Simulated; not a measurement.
An input:

```yaml
crystal:
  lattice:
    - [3.6503876889, 0.0, 0.0]
    - [-1.8251938445, 3.1613284723, 0.0]
    - [0.0, 0.0, 5.8554032913]
  atoms:
    - { symbol: Tb, position: [0.3333333333, 0.6666666667, 0.25], spin: 5.945, spin_axis: [0, 0, 1] }
    - { symbol: Tb, position: [0.6666666667, 0.3333333333, 0.75], spin: -5.945, spin_axis: [0, 0, 1] }
hamiltonian:
  xc: revpbe
  pseudopotentials:
    kind: paw_fr
    paw:
      Tb: "pseudopotentials/Tb.paw"
basis:
  ecutwfc: 420
  fft_grid_basis: typed
kpoints:
  mp_grid: { grid: [10, 10, 6], shift: [0, 0, 0] }
magnetization:
  noncollinear: true
  spin_orbit: true
scf:
  occupations: { method: fermi_dirac, width: 0.05 }
```

Terminal output

```
band count auto-derived: 60 (N_el = 38.0; filled up to band 38; 46 by the electrons, moments and atoms)
Engine: dft, x86_64-unknown-linux-gnu
Pseudopotentials: kind: paw_fr
Pseudopotential: Tb, paw_fr, valence charge 19, recommended cutoff 420 eV (normal) 
Functional definition: revPBE
  parameter kappa = 1.245
  parameter beta = 0.06672455060314922
  exchange = pbe_x(kappa = kappa, mu = beta*pi^2/3)
  correlation = pbe_c(beta = beta)
Crystal: 2 atoms, lattice volume = 67.572 Å³
Basis set: ecut = 420 eV, 1315 PW (Γ)
Bands: 60, of which v1, the nominal top of the filled ones, is band 38 counted from 1 (37 counted from 0)
Symmetry: 12 space group operations + 12 with time reversal
Magnetic group: BNS 194.266 (UNI 1496), of the structure as read, at distance tolerance 4.1e-5 Å
k-points: 88 of 600
Projection manifold: j_resolved (fully-relativistic pseudo-atomic orbitals)
Non-local potential: Tb, projectors of the file, l = 0: 3, l = 1: 4, l = 2: 4, l = 3: 6
PAW form: soft (Blöchl's): semilocal exchange-correlation on the pseudo side does not see the compensation charge
PAW frozen core: Tb, regenerated for the run's functional, and the local potential with it (the file was generated under x = pbe(κ = 0.804, μ = 0.2195149727645171), c = pbe(β = 0.06672455060314922))
PAW one-centre angular grid: Tb, 590 points (default); XC on 64 Gauss nodes
Initial density: superposition of atomic densities (chi_scale 0.1, normalization cell)
Starting moments: Σ|m| = 11.89 μB on 2 of 2 sites
Initial wavefunctions: pseudopotential atomic-orbital guess
Functional: x = revpbe(κ = 1.245, μ = 0.2195149727645171), c = pbe(β = 0.06672455060314922)
SCF iter   1: F=—  HF=-19923.156585 eV  |F-HF|=—  |Δ(HF+E_count)|=         —  Δρ=3.88e-1  dr2=3.67e-1  dr2_m=2.33e1  ethr=3.10e-3  |M|=1.04e-15 ∫|m|=1.19e1 μB  |m|>n=0.0e0 m-floor=0.0e0 τ_xc=9.4e-15 mc-row=0.0e0 uncertified=2  β_m=0.30  ⟨swp⟩=7.2  Hψ=27468  notcnv=0
Mixer restart at iter 1: flushing history
spin=Noncollinear: Kerker preconditioning applied to the charge; magnetization (m_x, m_y, m_z) channels mix plain (no charge-response kernel on spin).
SCF iter   2: F=—  HF=-19924.061807 eV  |F-HF|=—  |Δ(HF+E_count)|=   9.05e-1  Δρ=2.86e-1  dr2=1.43e-1  dr2_m=1.27e1  ethr=9.65e-4  |M|=9.62e-16 ∫|m|=1.20e1 μB  |m|>n=0.0e0 m-floor=0.0e0 τ_xc=2.4e-3 mc-row=0.0e0  β_m=0.65  ⟨swp⟩=3.0  Hψ=10291  notcnv=0  defer=106
SCF iter   3: F=—  HF=-19928.225223 eV  |F-HF|=—  |Δ(HF+E_count)|=    4.16e0  Δρ=3.33e-2  dr2=6.34e-1  dr2_m=1.07e-2  ethr=3.75e-4  |M|=6.94e-16 ∫|m|=1.21e1 μB  |m|>n=0.0e0 m-floor=0.0e0 τ_xc=4.3e-3 mc-row=0.0e0  β_m=0.51  ⟨swp⟩=5.8  Hψ=14682  notcnv=0  defer=106
...
SCF iter  20: F=-19925.349210 eV  HF=-19925.349210 eV  |F-HF|=5.69e-8  |Δ(HF+E_count)|=   1.23e-7  Δρ=1.16e-5  dr2=7.20e-8  dr2_m=1.64e-8  ethr=2.63e-10  |M|=3.07e-16 ∫|m|=1.20e1 μB  |m|>n=0.0e0 m-floor=0.0e0 τ_xc=1.1e-2 mc-row=0.0e0  ⟨swp⟩=10.0  Hψ=22639  notcnv=0
SCF 1 converged in 20 iterations: F = -19925.349210 eV  dr2 = 7.20e-8
SCF converged after 20 iterations
Magnetization: |M| = 0.0000 μB,  M = (+0.0000, +0.0000, +0.0000) μB
Absolute magnetization: 12.0170 μB (∫|m|, with the PAW one-centre terms)
  site 0: m = (-0.0000, +0.0000, +5.8986) μB, |m| = 5.8986 μB  (R = 1.49 Å)
  site 1: m = (+0.0000, -0.0000, -5.8986) μB, |m| = 5.8986 μB  (R = 1.49 Å)
Free energy (F): -19925.349210 eV
Harris-Foulkes:  -19925.349210 eV  (|F-HF|=5.69e-8)
Internal energy: -19925.224532 eV  (E = F + TS)
E sigma→0 (E₀):  -19925.286871 eV
Entropy (-TS):   -0.124678 eV (-62.339 meV/atom)
Fermi energy:    11.690017 eV
--- Per-component energies (eV) ---
  E_band       = -62.283084
  E_kinetic    = 704.912504
  E_local      = -5810.400879  (includes V_loc(G=0)·N_el)
  E_nonlocal   = 1324.499357
  E_hartree    = 2345.002317
  E_xc         = -377.168155
  E_vxc        = -407.753375  (∫ρ·V_xc dr)
  E_paw        = -13468.003832  (= ΣΔE_a)
  E_vpaw       = -563.570760  (= ΣTr[D̂ρ^β])
  E_aug_tail   = -0.000010  (compensation charges beyond the density's cutoff)
  E_ewald      = -4643.872850
  E_core_change = -0.192982  (= ΣΔE_core)
  E_smearing   = -0.124678  (= −TS)
  E_closure    = -0.000000  (closes the sum)
  Σ components = -19925.349210   (vs F -19925.349210, Δ=0.00e0)
--- Band table (eV; the first three rows and the last of 88) ---
  k-point 0: bands = ["-34.4203", "-34.4203", "-31.8360", "-31.8360", "-13.7576", "-13.7576", "-13.1640", "-13.1640", "-9.4961", "-9.4961", "-8.9522", "-8.9522", "-8.2761", "-8.2761", "-7.6479", "-7.6479", "7.0153", "7.0153", "7.3495", "7.3495", "7.4482", "7.4482", "7.4794", "7.4794", "7.6852", "7.6852", "7.8383", "7.8383", "8.0020", "8.0020", "8.2277", "8.2277", "9.8476", "9.8476", "11.5857", "11.5857", "11.6219", "11.6219", "11.7890", "11.7890", "12.2245", "12.2245", "12.3082", "12.3082", "12.5017", "12.5017", "12.6597", "12.6597", "12.9632", "12.9632", "13.5482", "13.5482", "13.7609", "13.7609", "13.9477", "13.9477", "14.5150", "14.5150", "14.7615", "14.7615"]
  k-point 1: bands = ["-34.4203", "-34.4203", "-31.8361", "-31.8361", "-13.7537", "-13.7537", "-13.1668", "-13.1668", "-9.4957", "-9.4957", "-8.9292", "-8.9292", "-8.3068", "-8.3068", "-7.6484", "-7.6484", "7.2018", "7.2018", "7.3500", "7.3500", "7.4482", "7.4482", "7.4799", "7.4799", "7.6852", "7.6852", "7.8389", "7.8389", "8.0000", "8.0000", "8.2282", "8.2282", "9.7262", "9.7262", "11.5603", "11.5603", "11.6223", "11.6223", "11.7932", "11.7932", "12.2283", "12.2283", "12.3151", "12.3151", "12.5121", "12.5121", "12.6549", "12.6549", "12.8176", "12.8176", "13.4689", "13.4689", "13.6558", "13.6558", "13.7965", "13.7965", "14.3341", "14.3341", "14.5118", "14.5118"]
  k-point 2: bands = ["-34.4201", "-34.4201", "-31.8363", "-31.8363", "-13.7458", "-13.7458", "-13.1726", "-13.1726", "-9.4951", "-9.4951", "-8.8748", "-8.8748", "-8.3767", "-8.3767", "-7.6494", "-7.6494", "7.3511", "7.3511", "7.4482", "7.4482", "7.4790", "7.4790", "7.6852", "7.6852", "7.7201", "7.7201", "7.8401", "7.8401", "7.9962", "7.9962", "8.2294", "8.2294", "9.2818", "9.2818", "11.5099", "11.5099", "11.6220", "11.6220", "11.8017", "11.8017", "12.2391", "12.2391", "12.3259", "12.3259", "12.5326", "12.5326", "12.6425", "12.6425", "12.7145", "12.7145", "13.3664", "13.3664", "13.3781", "13.3781", "13.5707", "13.5707", "14.0487", "14.0487", "14.1891", "14.1891"]
  k-point 87: bands = ["-34.3871", "-34.3871", "-31.7959", "-31.7959", "-13.9088", "-13.9088", "-13.2409", "-13.2409", "-9.8454", "-9.8454", "-9.0242", "-9.0242", "-8.4030", "-8.4030", "-8.0300", "-8.0300", "7.3614", "7.3614", "7.4175", "7.4175", "7.4439", "7.4439", "7.6446", "7.6446", "7.8406", "7.8406", "8.0460", "8.0460", "8.2692", "8.2692", "11.0430", "11.0430", "11.0470", "11.0470", "11.4782", "11.4782", "11.5955", "11.5955", "11.7484", "11.7484", "11.7976", "11.7976", "12.0879", "12.0879", "12.2548", "12.2548", "12.2750", "12.2750", "12.4606", "12.4606", "12.5128", "12.5128", "12.5416", "12.5416", "12.9391", "12.9391", "14.6910", "14.6910", "14.9819", "14.9819"]
```

The f occupation was not exhaustively searched.

The run behind this (2 atoms in its input) took 76 s (wall time) on 4 threads (processor not recorded). The program was a development build.
